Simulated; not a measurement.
Ge₂Bi₂S, before and after

This trial cell of Ge₂Bi₂S was written down by chemical analogy (Imm2, No. 44). Its size is a guess.

start:

Space group Imm2 (No. 44). a = 4.000 Å, b = 11.600 Å, c = 5.500 Å, α = 90.00°, β = 90.00°, γ = 90.00°
| atom | site | symmetry | x | y | z |
| --- | --- | --- | --- | --- | --- |
| Ge | 4d | m.. | 0.5000 | 0.1667 | 0.5000 |
| Bi | 4d | m.. | 0.5000 | 0.3333 | 0.7500 |
| S | 2b | mm2 | 0.5000 | 0.0000 | 0.7500 |

Theory: DFT PBE, scalar-relativistic, plane waves, PAW. Cutoff 420 eV, Gaussian smearing, Γ-centred meshes. Cell and atoms relax first on a coarse mesh, the cell is then made exact in the group found at 0.06 to 0.08 Å, and last on a converged mesh; the steps can't lower the symmetry of their start. No spin polarisation.

end:

Space group Imm2 (No. 44). a = 4.346 Å, b = 12.071 Å, c = 6.198 Å, α = 90.00°, β = 90.00°, γ = 90.00°
```
atom  site  symmetry       x       y       z
  Ge    4d       m.. 0.5000  0.1540  0.5214
  Bi    4d       m.. 0.5000  0.3617  0.7348
   S    2b       mm2  0.5000  0.0000  0.7377
```

The symmetry stays Imm2 (No. 44). The volume per atom grows by 27.4 %, from 25.5 to 32.5 Å³. The shortest distance goes from 2.37 Å (Ge–Bi and Ge–S) to 2.29 Å (Ge–S).

| Quantity | Value |
| --- | --- |
| Volume per atom | 32.52 Å³ |
| Density | 6.08 g/cm³ |
| Formation energy | +0.02 eV/atom |
| Gap on the 10×10×10 mesh of the 5-atom cell | 0 eV (the bands overlap slightly) |

Energies over the elements count from the elements' standard structures at the same level, with no fitted energy shifts. The formation energy is too near zero to say whether this cell lies below the elements.

The last run used Gaussian smearing of 0.10 eV. These runs have no spin–orbit coupling, which can matter for Bi. The zero gap may come from the functional, which often closes small gaps, or the cell may be a true semimetal. The reference form of S is held partly by dispersion forces, which this level lacks. A structure relaxed within its symmetry needn't be a true minimum.

Run times: of two of the runs behind this (PBE cell relaxation; inputs of 5 atoms), the shorter took 32 s of wall time and the longer 6 min, on one thread of Intel Xeon 6975P-C (Granite Rapids). Launch command: `dft run input.yaml --threads 1 --pin off --max-ram 2560MiB --backend cpu --events-out ev --progress --plain --runs-dir out`. The hosts were shared, so the times are rough. The program was a development build.
